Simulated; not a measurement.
Relaxing Te3S

Theory: DFT r2SCAN, scalar-relativistic, plane waves, PAW. Cutoff 500 eV, Γ-centred k mesh, Gaussian smearing, no spin polarisation in the final step.

Te3S was placed on the Cu3Au (L1_2) structure type (Pm-3m, No. 221), with S in place of Au, Te in place of Cu, at a guessed volume.

```xyz
4
Lattice="4.8912 0.0000 0.0000 0.0000 4.8912 0.0000 0.0000 0.0000 4.8912" Properties=species:S:1:pos:R:3 pbc="T T T"
Te    0.0000    2.4456    2.4456
Te    2.4456    0.0000    2.4456
Te    2.4456    2.4456    0.0000
S     0.0000    0.0000    0.0000
```

Cell and atoms relax at zero pressure; the relaxation can't lower the symmetry of the start. After a coarse first stage the cell is made exact in the group found at 0.06 Å.

Formation energies are uncorrected and refer to the elements' standard structures at the same level.

(1) Which crystal results?

(2) What are its volume, energy, density and gap?

## Answers

(1) It keeps Pm-3m (No. 221). The result has the Cu3Au (L1_2) structure. Conventional cell: a = 4.648 Å. Around Te lie 4 S at 3.29 Å and 8 Te at 3.29 Å; around S lie 12 Te at 3.29 Å.

```xyz
4
Lattice="4.6479 0.0000 0.0000 0.0000 4.6479 0.0000 0.0000 0.0000 4.6479" Properties=species:S:1:pos:R:3 pbc="T T T"
Te    0.0000    2.3239    2.3239
Te    2.3239    0.0000    2.3239
Te    2.3239    2.3239    0.0000
S     0.0000    0.0000    0.0000
```

(2) The volume per atom is 25.10 Å³ and the density is 6.86 g/cm³. The energy over the elements is 0.69 eV/atom and the gap on the 10×10×10 mesh is 0 eV (a metal).

The final run used a 10×10×10 mesh on its 4-atom cell and 0.10 eV smearing. For metals, differences of a few meV/atom aren't resolved. Spin–orbit coupling is left out. Symmetry constrained the relaxation, so the result can be a saddle point.

Cost: 3 runs of about 0.98 core-minutes in all, on Intel Xeon 6975P-C (Granite Rapids) (shared hosts).